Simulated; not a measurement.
Structure optimisation: manganese, fcc

All numbers below come from DFT, r2SCAN, plane waves (500 eV) with PAW, scalar-relativistic. The PAW files were generated under PBE, with cores re-solved for the functional.

k-point mesh 15×15×15, Fermi-Dirac smearing 0.05 eV, starting moments 3.00 μB. Cell and atoms relax.

Starting structure:

```
Mn
1.0
     0.00000    1.80439    1.80439
     1.80439    0.00000    1.80439
     1.80439    1.80439    0.00000
Mn
1
Direct
  0.00000 0.00000 0.00000
```

What cell does the relaxation end in?

Fm-3m (spin ignored) with a = 3.957 Å; 15.49 Å³ per atom against 11.75 at the start (31.9 %).

How much energy does the relaxation gain?

235.6 meV per atom.

Which magnetic state does it end in?

ferromagnetic, net 3.84 μB per atom; moments 3.81 μB.

Timing: the r2SCAN relaxation behind this took 2.1 min (wall time) on one thread of Intel Xeon Platinum 8259CL (Skylake/Cascade Lake). The host was shared, and the program was a development build.
